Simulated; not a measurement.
Structure: Al4As3N, ordered on the zincblende lattice (P-43m) with 8 atoms a cell, at its r2SCAN minimum. The symmetry is P-43m (No. 215, cubic); conventional cell a = 5.329 Å, 18.92 Å³ an atom. N has 4 Al at 2.01 Å; Al has 1 N at 2.01 Å and 3 As at 2.42 Å; As has 4 Al at 2.42 Å.

```cif
data_structure
_symmetry_space_group_name_H-M 'P 1'
_symmetry_Int_Tables_number 1
_cell_length_a 5.3291
_cell_length_b 5.3291
_cell_length_c 5.3291
_cell_angle_alpha 90.000
_cell_angle_beta 90.000
_cell_angle_gamma 90.000
_cell_volume 151.34
loop_
_atom_site_label
_atom_site_type_symbol
_atom_site_fract_x
_atom_site_fract_y
_atom_site_fract_z
_atom_site_occupancy
N1 N 0.00000 0.00000 0.00000 1
Al1 Al 0.78193 0.78193 0.78193 1
As1 As 0.50000 0.50000 0.00000 1
Al2 Al 0.21807 0.21807 0.78193 1
As2 As 0.50000 0.00000 0.50000 1
Al3 Al 0.21807 0.78193 0.21807 1
As3 As 0.00000 0.50000 0.50000 1
Al4 Al 0.78193 0.21807 0.21807 1
```

3 runs of a PAW code on this cell differ in the functional (and in the settings that go with it). Levels are in eV from each run's valence top; v1 is the last filled band, c1 the first empty one.

Run A, mean stress 0.0 GPa (compression positive):
```tsv
point	v5	v3	v1	c1	c2	c3
Γ	-2.78	-0.18	-0.18	0.66	1.07	1.07
X	-2.86	-2.64	-1.10	2.67	2.85	3.73
M	-2.89	-2.65	-0.14	2.87	3.92	4.38
R	-0.95	-0.95	0.00	0.69	3.84	3.84
```

Run B, mean stress +2.3 GPa (compression positive):
```tsv
point	v5	v3	v1	c1	c2	c3
Γ	-2.58	-0.19	-0.19	-0.02	0.45	0.45
X	-2.63	-2.46	-1.04	1.94	2.11	2.90
M	-2.66	-2.43	-0.14	2.07	3.02	3.59
R	-0.93	-0.93	0.00	0.01	2.96	2.96
```

Run C, mean stress 0.0 GPa (compression positive):
```tsv
point	v5	v3	v1	c1	c2	c3
Γ	-2.72	-0.20	-0.20	0.36	0.79	0.79
X	-2.76	-2.48	-1.08	2.32	2.51	3.33
M	-2.71	-2.56	-0.15	2.47	3.46	4.01
R	-0.99	-0.99	0.00	0.36	3.52	3.52
```

Question: Match the runs to PBE, r2SCAN, HSE06.

Answer: A is HSE06, B is PBE, C is r2SCAN. In order of the gap: PBE none (overlap 0.02), r2SCAN 0.36, HSE06 0.66 eV.

The calculation is spin-unpolarised, and the structure need not be a phase that has been made.

The runs are scalar-relativistic, without spin-orbit coupling.

The stress of a hybrid is loosely converged in these runs.

Gaps or overlaps of about a tenth of an eV are at the limit of these meshes: between the points read a gap can be smaller or closed.

The meshes of the hybrids are coarse, so their gaps aren't converged to the digits shown.

Wall-clock times with 8 atoms in the input: r2SCAN single point, 9.6 s on 2 threads; PBE band structure, 9.6 s on 2 threads; PBE relaxation, 16 s on 2 threads; r2SCAN relaxation, 19 s on 2 threads; HSE06 single point, 36 s on one NVIDIA H100 GPU, with 2 threads. They ran on 2 threads of AMD EPYC 7R13 (Zen 3), plus one NVIDIA H100 GPU for one of the runs. Each time covers all that its run computed. The hosts were shared, so the times are rough. The program was a development build.
